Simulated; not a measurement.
The calculation used an electronic-structure code, DFT PBE, scalar-relativistic, plane waves, PAW. Cutoff 420 eV, Γ-centred meshes of about 0.25 Å⁻¹ or finer for metals and 0.3 Å⁻¹ for insulators (2π included), Gaussian smearing. No spin polarisation.

Structures of ZrH2Cl4, relaxed with PBE:

A.

Space group Immm (No. 71). a = 3.806 Å, b = 9.584 Å, c = 11.144 Å, α = 90.00°, β = 90.00°, γ = 90.00°
```tsv
atom	site	symmetry	x	y	z
Zr	2a	mmm	0.0000	0.0000	0.0000
H	4j	mm2	0.0000	0.5000	0.9663
Cl	4i	mm2	0.5000	0.5000	0.2867
Cl	4h	m2m	0.5000	0.8201	0.0000
```

B.

Space group I4/mmm (No. 139). a = 5.230 Å, b = 5.230 Å, c = 13.334 Å, α = 90.00°, β = 90.00°, γ = 90.00°
```
atom  site  symmetry       x       y       z
  Zr    2a     4/mmm  0.0000  0.0000  0.0000
   H    4e       4mm  0.0000  0.0000  0.4722
  Cl    4e       4mm  0.0000  0.0000  0.1773
  Cl    4c      mmm. 0.0000  0.5000  0.0000
```

With PBE the energies per atom relative to A are: B +132 meV.

Question: Does r2SCAN, as single points on these cells at 500 eV, keep the order?

Answer: The order stays A < B.

```json
{"cell": "A", "group": "Immm", "coarse PBE screen (meV/atom, to 10)": "0", "PBE, fine mesh (meV/atom)": "0", "r2SCAN at the PBE cell (meV/atom)": "0", "r2SCAN pressure (GPa)": "-0.6", "gap PBE (eV)": "2.12", "gap r2SCAN (eV)": "2.50"}
{"cell": "B", "group": "I4/mmm", "coarse PBE screen (meV/atom, to 10)": "130", "PBE, fine mesh (meV/atom)": "132", "r2SCAN at the PBE cell (meV/atom)": "133", "r2SCAN pressure (GPa)": "-0.7", "gap PBE (eV)": "1.93", "gap r2SCAN (eV)": "2.27"}
```

Energies count from A, gaps are read on the mesh, and pressure is positive in compression.

Weakly bound directions are ill-defined at this level, which has no dispersion term (Immm, I4/mmm), and this can change margins and order among such cells. Kohn–Sham gaps at this level usually fall short of measured ones. With hydrogen, zero-point motion can shift such differences by 10 meV/atom or more. With atoms moved at random, A came back. B had no clear such test and can be a saddle point.

Wall time of the runs with 7 atoms in the input, where recorded: PBE cell relaxation (2 runs), 33 to 53 s each; r2SCAN single point (2 runs), 27 to 60 s each. They ran on one thread of Arm Neoverse V2. Launch command: `dft run input.yaml --threads 1 --pin off --max-ram 2560MiB --backend cpu --events-out ev --progress --plain --runs-dir out`. Each time covers all that its run computed. The hosts were shared, and the program was a development build.
